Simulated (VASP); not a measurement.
# Li₂: screened Coulomb integrals of an active space by constrained RPA

Li₂, molecule in box, 2 atoms in the cell.

| Functional | Screened Coulomb integral, mean over all pairs of target states (eV) | Bare Coulomb integral, mean over all pairs (eV) | Screened exchange between different states, mean (eV) | Bare exchange between different states, mean (eV) |
|---|---|---|---|---|
| LDA | 6.67 | 6.93 | 1.26 | 1.29 |
| PBE | 6.67 | 6.92 | 1.26 | 1.29 |
| r2SCAN | 6.65 | 6.88 | 1.26 | 1.29 |
| PBE0 | 6.69 | 6.86 | 1.24 | 1.27 |
| HSE06 | 6.62 | 6.87 | 1.23 | 1.26 |

Limits: the molecule sits in a small periodic box, whose images bear on all the integrals, and no larger one was tried.

## Input of the first row

INCAR.step1:
```
  ALGO = Normal
  EDIFF = 1E-7
  ENCUT = 350
  GGA = CA
  ISMEAR = -1
  LASPH = True
  LCHARG = False
  LWAVE = True
  NELM = 150
  PREC = Accurate
  SIGMA = 0.02
```

INCAR.step2, as INCAR.step1 but for:
```
- ALGO = Normal
- NELM = 150
+ ALGO = Exact
+ LOPTICS = True
+ NBANDS = 121
+ NELM = 1
```

INCAR.step3:
```
  ALGO = CRPA
  ENCUT = 350
  ENCUTGW = 90
  GGA = CA
  ISMEAR = -1
  LASPH = True
  LCHARG = False
  LOCALIZED_BASIS = BLOCH
  LWAVE = False
  NBANDS = 124
  NCRPA_BANDS = 1 2
  NTARGET_STATES = 1 2
  PREC = Accurate
  PRECFOCK = Fast
  SIGMA = 0.02
```

KPOINTS:
```
k-points
0
Gamma
  1 1 1
```

POSCAR:
```
Li
1.0
    5.0000000000      0.0000000000      0.0000000000
    0.0000000000      5.0000000000      0.0000000000
    0.0000000000      0.0000000000      7.6700000000
Li
2
Direct
    0.5000000000      0.5000000000      0.3257561900
    0.5000000000      0.5000000000      0.6742438100
```

Commands (each step's output is kept before the next begins):
```
cat potpaw_LDA.64/Li_GW/POTCAR > POTCAR
cp INCAR.step1 INCAR
mpirun -np 4 vasp_std > vasp.out
cp INCAR.step2 INCAR
mpirun -np 4 vasp_std > vasp.out
cp INCAR.step3 INCAR
mpirun -np 4 vasp_std > vasp.out
```

Changes of the last row against the first:
```
(all steps)
- GGA = CA
+ GGA = PE
+ LHFCALC = True
+ HFSCREEN = 0.2
- cat potpaw_LDA.64/Li_GW/POTCAR > POTCAR
+ cat potpaw_PBE.64/Li_GW/POTCAR > POTCAR
```

VASP 6.6.1 took 15 s on 4 cores (Intel Xeon Platinum 8124M @ 3.00GHz (Skylake/Cascade Lake)), a shared host.
